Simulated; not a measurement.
## Review of an SCF result for FeCl

FeCl is taken as a test cell of our own (not relaxed), 4 atoms in the cell.

These are results of DFT, PBE, PAW (an earlier, harder data set), plane waves, scalar-relativistic (development build ahead of 0.2.0), not measurements.

```yaml
crystal:
  lattice:
    - [3.320749, 0.0, 0.0]
    - [0.0, 3.309348, 0.0]
    - [0.0, 0.0, 4.69536]
  atoms:
    - { symbol: Fe, position: [0.0020984, 0.00043552, 0.00127629], spin: 4 }
    - { symbol: Fe, position: [0.49746937, 0.49640203, 0.49766507], spin: -4 }
    - { symbol: Cl, position: [0.49875893, 0.503211, 0.00307278] }
    - { symbol: Cl, position: [-0.00082881, 0.00125486, 0.50296254] }
hamiltonian:
  xc: pbe
  pseudopotentials: { kind: paw }
kpoints:
  mp_grid: { grid: [1, 1, 1], shift: [0, 0, 0] }
magnetization:
  spin_polarized: true
scf:
  occupations: { method: fermi_dirac }
  mixing: { algorithm: broyden }
```

Settings in force: cutoff 844 eV, smearing width 0.1 eV; Broyden mixing, default search for lower states.

The run converged after 18 iterations in all: antiferromagnetic, site moments Fe1 2.48, Fe2 -2.47 μB, total 0.00 μB per cell.

One k-point is far from converged for this cell: the case tests the SCF and predicts nothing for the material.

A semilocal functional without U tends to delocalise d and f electrons, and can give a metal where the real compound is an insulator.

Site moments are taken inside atomic spheres and don't add up to the total.

Task: Has the SCF ended in the lowest solution? If not, by how much is it too high?

Result: No. A state 83.9 meV/atom (0.335 eV per cell) lower exists in this cell: ferromagnetic, site moments Fe1 -2.83, Fe2 -2.83 μB, total -6.00 μB per cell. It was reached from: standard search for lower states [Fe1 4.00, Fe2 -4.00 μB]; full search for lower states [Fe1 4.00, Fe2 -4.00 μB]. States within about 5 meV/atom are too close for this mesh, smearing and search to settle their order. Orders that need a larger cell or non-collinear spins weren't tried. No run without spin polarisation was made.

Run times: 3 timed runs behind this (PBE single point; inputs of 4 atoms) took 4.5 to 23 s of wall time each, on 2 threads (processor not recorded).
